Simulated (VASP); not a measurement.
Wanted: the native input for a VASP 6.6.1 run.

```
Task                   : single point
Functional             : r2SCAN
Dispersion             : D3(BJ)
Potentials or basis    : VASP PAW PBE potentials, release 64 (F_s, C_s)
Cutoff                 : 400 eV
k mesh                 : 1 × 1 × 1
Occupations            : gaussian, width 0.01 eV
Spin                   : no spin polarisation
Further INCAR settings : ALGO = Normal; EDIFF = 1e-06
```

The structure of F4C lies in POSCAR:

```
CF4
1.0
   12.0000000000      0.0000000000      0.0000000000
    0.0000000000     11.0000000000      0.0000000000
    0.0000000000      0.0000000000     11.0000000000
F C
4 1
Direct
    0.4174333300      0.4852545500      0.5919863600
    0.5847333300      0.4373818200      0.5402227300
    0.4496083300      0.4115000000      0.4141954500
    0.5046583300      0.5923181800      0.4586954500
    0.4891083300      0.4816181800      0.5012772700
```

The input as run:

INCAR

```
SYSTEM = CF4
PREC = Accurate
ENCUT = 400
EDIFF = 1E-6
ISMEAR = 0
SIGMA = 0.01
LREAL = .FALSE.
LASPH = .TRUE.
NELM = 80
ALGO = Normal
ISIF = 2
LWAVE = .FALSE.
LCHARG = .FALSE.
METAGGA = R2SCAN
LMIXTAU = .TRUE.
IVDW = 12
VDW_S6 = 1.0
VDW_S8 = 0.78981345
VDW_A1 = 0.49484001
VDW_A2 = 5.73083694
```

KPOINTS

```
regular mesh
0
G
  1 1 1
  0 0 0
```

Potentials or basis: VASP PAW PBE potentials, release 64 (F_s, C_s).

Command:

```bash
$ cat potpaw_PBE.64/F_s/POTCAR potpaw_PBE.64/C_s/POTCAR > POTCAR
$ mpirun -np 1 vasp_gam > vasp.out
```

It gave:

* Largest force: 2.378 eV/Å
* Gap between the frontier levels: 10.88 eV
* Dispersion energy per atom: -0.002 eV

Caveat: the PAW data sets were made with another functional, which shifts forces and pressure a little.

It took 3.5 min on 1 thread of Intel(R) Xeon(R) Platinum 8488C (Sapphire Rapids) (shared host), peak memory 0.88 GiB.
